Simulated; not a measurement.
Theory: DFT PBE, scalar-relativistic, plane waves, PAW, and for the lanthanide a 4f-in-core norm-conserving potential. Several structures of Cs3Pr from a search were relaxed, and the powder pattern of one of them was computed from 10° to 70° in 2θ (λ = 1.5406 Å).

Cu Kα1 powder pattern (kinematic, no thermal factors).
2θ (°) (relative intensity): 22.34 (100), 22.42 (33), 31.86 (81), 39.22 (23), 45.60 (15), 45.64 (30), 45.77 (5), 51.38 (21), 51.50 (21), 61.68 (12), 61.81 (12), 66.49 (19), 66.59 (9)

Question: Which structure gives it?
A.

```
Cs Pr
1.0
     9.18164    0.00000    0.00000
    -4.59082    7.95153    0.00000
     0.00000    0.00000    3.96163
Cs Pr
3 1
Direct
  0.50000 0.00000 0.50000
  0.00000 0.50000 0.50000
  0.50000 0.50000 0.50000
  0.00000 0.00000 0.50000
```

B.

```
Cs Pr
1.0
     8.66350    0.00000    0.00000
     0.00000    8.66350    0.00000
     0.00000    0.00000    7.84207
Cs Pr
6 2
Direct
  0.00000 0.50000 0.50000
  0.50000 0.00000 0.00000
  0.26200 0.00000 0.50000
  0.73800 0.00000 0.50000
  0.00000 0.26200 0.00000
  0.00000 0.73800 0.00000
  0.50000 0.50000 0.25000
  0.50000 0.50000 0.75000
```

C.

```
Cs Pr
1.0
     4.47896    0.00000    0.00000
    -2.23948    3.87889    0.00000
     0.00000    0.00000   17.02178
Cs Pr
3 1
Direct
  0.00000 0.00000 0.00000
  0.66667 0.33333 0.71907
  0.66667 0.33333 0.28093
  0.00000 0.00000 0.50000
```

D.

```
Cs Pr
1.0
     4.47905    0.00000    0.00000
    -2.23953    3.87897    0.00000
     0.00000    0.00000   34.00398
Cs Pr
6 2
Direct
  0.33333 0.66667 0.10981
  0.66667 0.33333 0.60981
  0.33333 0.66667 0.39019
  0.66667 0.33333 0.89019
  0.33333 0.66667 0.75000
  0.66667 0.33333 0.25000
  0.00000 0.00000 0.00000
  0.00000 0.00000 0.50000
```

Answer: A. Its strongest line, at 2θ = 22.34°, has d = λ/(2 sin θ) = 3.976 Å and is the (2 0 0) reflection of the conventional P6/mmm cell with a = 9.182 Å, c = 3.962 Å. The others have their strongest lines at 24.2° (P6_3/mmc); 25.2° (P-6m2); 25.6° (P4_2/mmc). In energy it lies 105 meV/atom above the lowest of those shown.

These are computed cells and needn't be stable.

The lanthanide is trivalent by construction, without f bands, f moments or other valences.

Time and hardware: 4 of the runs behind this (PBE cell relaxation; inputs of 4 to 8 atoms) needed 3.2 to 8.3 min of wall time each, on one thread of Arm Neoverse V2. Launch command: `dft run input.yaml --threads 1 --pin off --max-ram 2816MiB --backend cpu --events-out ev --progress --plain --runs-dir out`. The hosts were shared, so the times are rough. The program was a development build.
